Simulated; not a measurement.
**Structure relaxation of ScIr2**

Theory: DFT PBE, scalar-relativistic, plane waves, PAW. Cutoff 420 eV, Γ-centred k mesh, Gaussian smearing, no spin polarisation in the final step.

The start puts ScIr2 on the AlB2 structure type (P6/mmm, No. 191), with Sc in place of Al, Ir in place of B, at a guessed volume.

```xyz
3
Lattice="3.7183 0.0000 0.0000 -1.8591 3.2201 0.0000 0.0000 0.0000 4.0148" Properties=species:S:1:pos:R:3 pbc="T T T"
Sc    0.0000    0.0000    0.0000
Ir    0.0000    2.1468    2.0074
Ir    1.8591    1.0734    2.0074
```

Cell and atoms relax at zero pressure; the relaxation can't lower the symmetry of the start. After a coarse first stage the cell is made exact in the group found at 0.06 Å.

The zero of energy is the elements' standard structures at the same level; no fitted shifts are applied.

Describe the relaxed structure.

It keeps P6/mmm (No. 191), but not the shape of the type it started on. Conventional cell: a = 4.404 Å, c = 2.974 Å. Sc has 12 Ir at 2.95 Å and 2 Sc at 2.97 Å; Ir has 3 Ir at 2.54 Å, 6 Sc at 2.95 Å and 2 Ir at 2.97 Å.

```
Sc Ir
1.0
     4.40417    0.00000    0.00000
    -2.20209    3.81412    0.00000
     0.00000    0.00000    2.97445
Sc Ir
1 2
Direct
  0.00000 0.00000 0.00000
  0.33333 0.66667 0.50000
  0.66667 0.33333 0.50000
```

What are its volume, energy, density and gap?

The volume per atom is 16.66 Å³, the density is 14.27 g/cm³ and the energy over the elements is -0.56 eV/atom. The gap on the 12×12×16 mesh is 0 eV (a metal).

The final run used a 12×12×16 mesh on its 3-atom cell and 0.10 eV smearing. For metals, differences of a few meV/atom aren't resolved. Spin–orbit coupling is left out. Symmetry constrained the relaxation, so the result can be a saddle point. The steps took roughly 100 core-seconds in all.

Cost: 4 runs of about 1.6 core-minutes in all, on Intel Xeon Platinum 8375C (Ice Lake) (shared hosts).